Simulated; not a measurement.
A relaxation computed with an electronic-structure code, from input to last step.

```yaml
crystal:
  lattice:
    - [17.0, 0.0, 0.0]
    - [0.0, 12.5, 0.0]
    - [0.0, 0.0, 5.5601971626]
  atoms:
    - { symbol: W, position: [0.7360427447, 0.5, 0.3333333333] }
    - { symbol: W, position: [0.5472085489, 0.5, 0.3333333333] }
    - { symbol: W, position: [0.6416256468, 0.5, 0.8333333333] }
    - { symbol: W, position: [0.3583743532, 0.5, 0.3333333333] }
    - { symbol: W, position: [0.4527914511, 0.5, 0.8333333333] }
    - { symbol: W, position: [0.2639572553, 0.5, 0.8333333333] }
    - { symbol: S, position: [0.6416256468, 0.6261210309, 0.1666666667] }
    - { symbol: S, position: [0.7360427447, 0.6261210309, 0.6666666667] }
    - { symbol: S, position: [0.4527914511, 0.6261210309, 0.1666666667] }
    - { symbol: S, position: [0.5472085489, 0.6261210309, 0.6666666667] }
    - { symbol: S, position: [0.2639572553, 0.6261210309, 0.1666666667] }
    - { symbol: S, position: [0.3583743532, 0.6261210309, 0.6666666667] }
    - { symbol: S, position: [0.7360427447, 0.3738789691, 0.0] }
    - { symbol: S, position: [0.5472085489, 0.3738789691, 0.0] }
    - { symbol: S, position: [0.6416256468, 0.3738789691, 0.5] }
    - { symbol: S, position: [0.3583743532, 0.3738789691, 1.0] }
    - { symbol: S, position: [0.4527914511, 0.3738789691, 0.5] }
    - { symbol: S, position: [0.2639572553, 0.3738789691, 0.5] }
basis:
  ecutwfc: 420
kpoints:
  mp_grid: { grid: [1, 1, 10] }
hamiltonian:
  xc: pbe
scf:
  occupations: { method: gaussian, width: 0.05 }
output:
  forces: true
  stress: true
  eigenvalues: true
  populations: true
  write_density: true
  write_potential: true
  elf: true
  volumetric_format: npy
relax:
  adjacent_minimum: "off"
  f_tol: 0.02
  max_steps: 45
  cell: { fix: [a, b, alpha, beta, gamma], stress_tol: 0.03 }
```

```bash
dft run input.yaml --threads 4 --pin off --max-ram 11264MiB --backend cpu --events-out ev --progress --plain --runs-dir out
```

These are results of DFT PBE, scalar-relativistic, plane waves, PAW, not measurements.

Of 15 frames 10 are shown, positions in Å and forces in eV/Å; the SCF threshold varies from step to step. Steps run on the plane waves of an earlier cell, with a Pulay correction in the pressure. The basis is chosen afresh for the last frame, the zero of the energies, and at times for earlier ones too; energy and pressure can step there, also at an unchanged geometry. Where two frames share a geometry here, they differ by under 2 meV/atom and 0.3 GPa.

```xyz
18
Lattice="17.0000 0.0000 0.0000 0.0000 12.5000 0.0000 0.0000 0.0000 5.5602" Properties=species:S:1:pos:R:3:forces:R:3 pbc="T T T" step=1 free_energy_over_end_meV_per_atom=279.64 pressure_GPa=-1.51
W    12.5127    6.2500    1.8534   -5.7473    0.0000    0.0000
W     9.3025    6.2500    1.8534    1.8247    0.0000    0.0000
W    10.9076    6.2500    4.6335   -0.0314    0.0000    0.0000
W     6.0924    6.2500    1.8534    0.0314    0.0000    0.0000
W     7.6975    6.2500    4.6335   -1.8247    0.0000    0.0000
W     4.4873    6.2500    4.6335    5.7473    0.0000    0.0000
S    10.9076    7.8265    0.9267    1.2956   -0.7022    0.3503
S    12.5127    7.8265    3.7068    1.2133   -1.0190   -0.9633
S     7.6975    7.8265    0.9267   -0.0301   -0.2471    0.0744
S     9.3025    7.8265    3.7068    0.0301   -0.2471    0.0744
S     4.4873    7.8265    0.9267   -1.2133   -1.0190   -0.9633
S     6.0924    7.8265    3.7068   -1.2956   -0.7022    0.3503
S    12.5127    4.6735    0.0000    1.2133    1.0190    0.9633
S     9.3025    4.6735    0.0000    0.0301    0.2471   -0.0744
S    10.9076    4.6735    2.7801    1.2956    0.7022   -0.3503
S     6.0924    4.6735    5.5602   -1.2956    0.7022   -0.3503
S     7.6975    4.6735    2.7801   -0.0301    0.2471   -0.0744
S     4.4873    4.6735    2.7801   -1.2133    1.0190    0.9633
18
Lattice="17.0000 0.0000 0.0000 0.0000 12.5000 0.0000 0.0000 0.0000 5.5262" Properties=species:S:1:pos:R:3:forces:R:3 pbc="T T T" step=3 free_energy_over_end_meV_per_atom=51.03 pressure_GPa=0.62
W    12.1230    6.2500    1.8421    1.6351    0.0000    0.0000
W     9.5180    6.2500    1.8421   -0.3462    0.0000    0.0000
W    10.9533    6.2500    4.6051    0.1656    0.0000    0.0000
W     6.0467    6.2500    1.8421   -0.1656    0.0000    0.0000
W     7.4820    6.2500    4.6051    0.3462    0.0000    0.0000
W     4.8770    6.2500    4.6051   -1.6351    0.0000    0.0000
S    10.9392    7.9003    0.8874   -0.2837    0.9070   -0.3899
S    12.6525    7.7005    3.6108    0.3395   -0.6798   -0.5012
S     7.7214    7.7703    0.9544    0.1285   -0.2493   -0.1122
S     9.2786    7.7703    3.7175   -0.1285   -0.2493   -0.1122
S     4.3475    7.7005    0.8477   -0.3395   -0.6798   -0.5012
S     6.0608    7.9003    3.6504    0.2837    0.9070   -0.3899
S    12.6525    4.7995    0.0733    0.3395    0.6798    0.5012
S     9.2786    4.7297   -0.0334   -0.1285    0.2493    0.1122
S    10.9392    4.5997    2.7967   -0.2837   -0.9070    0.3899
S     6.0608    4.5997    5.5598    0.2837   -0.9070    0.3899
S     7.7214    4.7297    2.7297    0.1285    0.2493    0.1122
S     4.3475    4.7995    2.8364   -0.3395    0.6798    0.5012
18
Lattice="17.0000 0.0000 0.0000 0.0000 12.5000 0.0000 0.0000 0.0000 5.4869" Properties=species:S:1:pos:R:3:forces:R:3 pbc="T T T" step=4 free_energy_over_end_meV_per_atom=31.09 pressure_GPa=0.33
W    12.2460    6.2500    1.8290    1.2690    0.0000    0.0000
W     9.6260    6.2500    1.8290   -0.7142    0.0000    0.0000
W    11.0836    6.2500    4.5724   -0.0768    0.0000    0.0000
W     5.9164    6.2500    1.8290    0.0768    0.0000    0.0000
W     7.3740    6.2500    4.5724    0.7142    0.0000    0.0000
W     4.7540    6.2500    4.5724   -1.2690    0.0000    0.0000
S    11.0402    7.9100    0.8930   -0.2898    0.7501   -0.2973
S    12.8409    7.6373    3.6075    0.1530   -0.3572   -0.6203
S     7.6611    7.7158    0.9863    0.5019   -0.1950   -0.3060
S     9.3389    7.7158    3.7297   -0.5019   -0.1950   -0.3060
S     4.1591    7.6373    0.8641   -0.1530   -0.3572   -0.6203
S     5.9598    7.9100    3.6365    0.2898    0.7501   -0.2973
S    12.8409    4.8627    0.0504    0.1530    0.3572    0.6203
S     9.3389    4.7842   -0.0718   -0.5019    0.1950    0.3060
S    11.0402    4.5900    2.7649   -0.2898   -0.7501    0.2973
S     5.9598    4.5900    5.5084    0.2898   -0.7501    0.2973
S     7.6611    4.7842    2.6717    0.5019    0.1950    0.3060
S     4.1591    4.8627    2.7939   -0.1530    0.3572    0.6203
18
Lattice="17.0000 0.0000 0.0000 0.0000 12.5000 0.0000 0.0000 0.0000 5.5157" Properties=species:S:1:pos:R:3:forces:R:3 pbc="T T T" step=6 free_energy_over_end_meV_per_atom=12.27 pressure_GPa=-0.02
W    12.2694    6.2500    1.8386   -0.0439    0.0000    0.0000
W     9.6316    6.2500    1.8386   -0.0462    0.0000    0.0000
W    11.0618    6.2500    4.5965   -0.4521    0.0000    0.0000
W     5.9382    6.2500    1.8386    0.4521    0.0000    0.0000
W     7.3684    6.2500    4.5965    0.0462    0.0000    0.0000
W     4.7306    6.2500    4.5965    0.0439    0.0000    0.0000
S    11.0390    7.9459    0.8761    0.1076   -0.0317   -0.0162
S    12.9264    7.5496    3.5847    0.0837   -0.0463   -0.0775
S     7.7193    7.6886    0.9544   -0.1187    0.0036    0.0589
S     9.2807    7.6886    3.7123    0.1187    0.0036    0.0589
S     4.0736    7.5496    0.8268   -0.0837   -0.0463   -0.0775
S     5.9610    7.9459    3.6340   -0.1076   -0.0317   -0.0162
S    12.9264    4.9504    0.0925    0.0837    0.0463    0.0775
S     9.2807    4.8114   -0.0351    0.1187   -0.0036   -0.0589
S    11.0390    4.5541    2.8011    0.1076    0.0317    0.0162
S     5.9610    4.5541    5.5589   -0.1076    0.0317    0.0162
S     7.7193    4.8114    2.7228   -0.1187   -0.0036   -0.0589
S     4.0736    4.9504    2.8503   -0.0837    0.0463    0.0775
18
Lattice="17.0000 0.0000 0.0000 0.0000 12.5000 0.0000 0.0000 0.0000 5.5203" Properties=species:S:1:pos:R:3:forces:R:3 pbc="T T T" step=7 free_energy_over_end_meV_per_atom=6.98 pressure_GPa=-0.15
W    12.2700    6.2500    1.8401   -0.0398    0.0000    0.0000
W     9.6308    6.2500    1.8401    0.2064    0.0000    0.0000
W    10.9678    6.2500    4.6003   -0.5113    0.0000    0.0000
W     6.0322    6.2500    1.8401    0.5113    0.0000    0.0000
W     7.3692    6.2500    4.6003   -0.2064    0.0000    0.0000
W     4.7300    6.2500    4.6003    0.0398    0.0000    0.0000
S    11.0624    7.9590    0.8541   -0.0020   -0.2471    0.1147
S    12.9734    7.4757    3.5913    0.0316   -0.0686   -0.0930
S     7.7332    7.7093    0.9374   -0.1584    0.0190    0.1733
S     9.2668    7.7093    3.6976    0.1584    0.0190    0.1733
S     4.0266    7.4757    0.8311   -0.0316   -0.0686   -0.0930
S     5.9376    7.9590    3.6143    0.0020   -0.2471    0.1147
S    12.9734    5.0243    0.0890    0.0316    0.0686    0.0930
S     9.2668    4.7907   -0.0173    0.1584   -0.0190   -0.1733
S    11.0624    4.5410    2.8261   -0.0020    0.2471   -0.1147
S     5.9376    4.5410    5.5863    0.0020    0.2471   -0.1147
S     7.7332    4.7907    2.7428   -0.1584   -0.0190   -0.1733
S     4.0266    5.0243    2.8491   -0.0316    0.0686    0.0930
18
Lattice="17.0000 0.0000 0.0000 0.0000 12.5000 0.0000 0.0000 0.0000 5.5440" Properties=species:S:1:pos:R:3:forces:R:3 pbc="T T T" step=9 free_energy_over_end_meV_per_atom=0.91 pressure_GPa=-0.09
W    12.2588    6.2500    1.8480    0.0790    0.0000    0.0000
W     9.6123    6.2500    1.8480    0.1735    0.0000    0.0000
W    10.8515    6.2500    4.6200   -0.2401    0.0000    0.0000
W     6.1485    6.2500    1.8480    0.2401    0.0000    0.0000
W     7.3877    6.2500    4.6200   -0.1735    0.0000    0.0000
W     4.7412    6.2500    4.6200   -0.0790    0.0000    0.0000
S    11.0566    7.9422    0.8383   -0.0358   -0.0707    0.1192
S    13.0201    7.3933    3.6024   -0.0448   -0.0581   -0.0323
S     7.7369    7.7424    0.9351   -0.0524    0.0233    0.0780
S     9.2631    7.7424    3.7071    0.0524    0.0233    0.0780
S     3.9799    7.3933    0.8304    0.0448   -0.0581   -0.0323
S     5.9434    7.9422    3.6103    0.0358   -0.0707    0.1192
S    13.0201    5.1067    0.0936   -0.0448    0.0581    0.0323
S     9.2631    4.7576   -0.0111    0.0524   -0.0233   -0.0780
S    11.0566    4.5578    2.8577   -0.0358    0.0707   -0.1192
S     5.9434    4.5578    5.6297    0.0358    0.0707   -0.1192
S     7.7369    4.7576    2.7608   -0.0524   -0.0233   -0.0780
S     3.9799    5.1067    2.8656    0.0448    0.0581    0.0323
18
Lattice="17.0000 0.0000 0.0000 0.0000 12.5000 0.0000 0.0000 0.0000 5.5457" Properties=species:S:1:pos:R:3:forces:R:3 pbc="T T T" step=10 free_energy_over_end_meV_per_atom=0.16 pressure_GPa=-0.03
W    12.2505    6.2500    1.8486    0.0168    0.0000    0.0000
W     9.6020    6.2500    1.8486    0.0811    0.0000    0.0000
W    10.8124    6.2500    4.6214   -0.1113    0.0000    0.0000
W     6.1876    6.2500    1.8486    0.1113    0.0000    0.0000
W     7.3980    6.2500    4.6214   -0.0811    0.0000    0.0000
W     4.7495    6.2500    4.6214   -0.0168    0.0000    0.0000
S    11.0431    7.9384    0.8404   -0.0043   -0.0407    0.0656
S    13.0124    7.3737    3.6091   -0.0113   -0.0123   -0.0132
S     7.7425    7.7588    0.9299   -0.0411   -0.0195    0.0699
S     9.2575    7.7588    3.7028    0.0411   -0.0195    0.0699
S     3.9876    7.3737    0.8362    0.0113   -0.0123   -0.0132
S     5.9569    7.9384    3.6132    0.0043   -0.0407    0.0656
S    13.0124    5.1263    0.0880   -0.0113    0.0123    0.0132
S     9.2575    4.7412   -0.0056    0.0411    0.0195   -0.0699
S    11.0431    4.5616    2.8568   -0.0043    0.0407   -0.0656
S     5.9569    4.5616    5.6297    0.0043    0.0407   -0.0656
S     7.7425    4.7412    2.7672   -0.0411    0.0195   -0.0699
S     3.9876    5.1263    2.8609    0.0113    0.0123    0.0132
18
Lattice="17.0000 0.0000 0.0000 0.0000 12.5000 0.0000 0.0000 0.0000 5.5477" Properties=species:S:1:pos:R:3:forces:R:3 pbc="T T T" step=12 free_energy_over_end_meV_per_atom=0.01 pressure_GPa=0.00
W    12.2563    6.2500    1.8492   -0.0141    0.0000    0.0000
W     9.6046    6.2500    1.8492    0.0293    0.0000    0.0000
W    10.8048    6.2500    4.6231    0.0229    0.0000    0.0000
W     6.1952    6.2500    1.8492   -0.0229    0.0000    0.0000
W     7.3954    6.2500    4.6231   -0.0293    0.0000    0.0000
W     4.7437    6.2500    4.6231    0.0141    0.0000    0.0000
S    11.0457    7.9350    0.8457   -0.0225    0.0023    0.0011
S    13.0170    7.3684    3.6108    0.0063    0.0065    0.0085
S     7.7396    7.7587    0.9367    0.0183    0.0088   -0.0131
S     9.2604    7.7587    3.7105   -0.0183    0.0088   -0.0131
S     3.9830    7.3684    0.8369   -0.0063    0.0065    0.0085
S     5.9543    7.9350    3.6195    0.0225    0.0023    0.0011
S    13.0170    5.1316    0.0877    0.0063   -0.0065   -0.0085
S     9.2604    4.7413   -0.0121   -0.0183   -0.0088    0.0131
S    11.0457    4.5650    2.8528   -0.0225   -0.0023   -0.0011
S     5.9543    4.5650    5.6266    0.0225   -0.0023   -0.0011
S     7.7396    4.7413    2.7618    0.0183   -0.0088    0.0131
S     3.9830    5.1316    2.8615   -0.0063   -0.0065   -0.0085
18
Lattice="17.0000 0.0000 0.0000 0.0000 12.5000 0.0000 0.0000 0.0000 5.5457" Properties=species:S:1:pos:R:3:forces:R:3 pbc="T T T" step=13 free_energy_over_end_meV_per_atom=0.00 pressure_GPa=0.01
W    12.2538    6.2500    1.8486    0.0146    0.0000    0.0000
W     9.6050    6.2500    1.8486   -0.0249    0.0000    0.0000
W    10.8049    6.2500    4.6214    0.0049    0.0000    0.0000
W     6.1951    6.2500    1.8486   -0.0049    0.0000    0.0000
W     7.3950    6.2500    4.6214    0.0249    0.0000    0.0000
W     4.7462    6.2500    4.6214   -0.0146    0.0000    0.0000
S    11.0412    7.9358    0.8468    0.0107    0.0008   -0.0072
S    13.0141    7.3712    3.6100   -0.0037   -0.0052   -0.0038
S     7.7419    7.7591    0.9355   -0.0108   -0.0001   -0.0029
S     9.2581    7.7591    3.7083    0.0108   -0.0001   -0.0029
S     3.9859    7.3712    0.8372    0.0037   -0.0052   -0.0038
S     5.9588    7.9358    3.6197   -0.0107    0.0008   -0.0072
S    13.0141    5.1288    0.0871   -0.0037    0.0052    0.0038
S     9.2581    4.7409   -0.0112    0.0108    0.0001    0.0029
S    11.0412    4.5642    2.8503    0.0107   -0.0008    0.0072
S     5.9588    4.5642    5.6231   -0.0107   -0.0008    0.0072
S     7.7419    4.7409    2.7616   -0.0108    0.0001    0.0029
S     3.9859    5.1288    2.8599    0.0037    0.0052    0.0038
18
Lattice="17.0000 0.0000 0.0000 0.0000 12.5000 0.0000 0.0000 0.0000 5.5469" Properties=species:S:1:pos:R:3:forces:R:3 pbc="T T T" step=15 free_energy_over_end_meV_per_atom=0.00 pressure_GPa=0.00
W    12.2547    6.2500    1.8490   -0.0046    0.0000    0.0000
W     9.6048    6.2500    1.8490   -0.0029    0.0000    0.0000
W    10.8064    6.2500    4.6224   -0.0069    0.0000    0.0000
W     6.1936    6.2500    1.8490    0.0069    0.0000    0.0000
W     7.3952    6.2500    4.6224    0.0029    0.0000    0.0000
W     4.7453    6.2500    4.6224    0.0046    0.0000    0.0000
S    11.0425    7.9354    0.8464    0.0029    0.0030   -0.0002
S    13.0150    7.3693    3.6109    0.0042    0.0062    0.0018
S     7.7405    7.7588    0.9356    0.0000    0.0002   -0.0008
S     9.2595    7.7588    3.7091    0.0000    0.0002   -0.0008
S     3.9850    7.3693    0.8374   -0.0042    0.0062    0.0018
S     5.9575    7.9354    3.6198   -0.0029    0.0030   -0.0002
S    13.0150    5.1307    0.0870    0.0042   -0.0062   -0.0018
S     9.2595    4.7412   -0.0112    0.0000   -0.0002    0.0008
S    11.0425    4.5646    2.8515    0.0029   -0.0030    0.0002
S     5.9575    4.5646    5.6250   -0.0029   -0.0030    0.0002
S     7.7405    4.7412    2.7623    0.0000   -0.0002    0.0008
S     3.9850    5.1307    2.8605   -0.0042   -0.0062   -0.0018
```

Time: 5.6 min on 4 threads of Intel(R) Xeon(R) Platinum 8488C (Sapphire Rapids), on a shared host, peak memory 3.1 GiB.

Spin–orbit coupling is left out, which can shift energies with elements as heavy as these.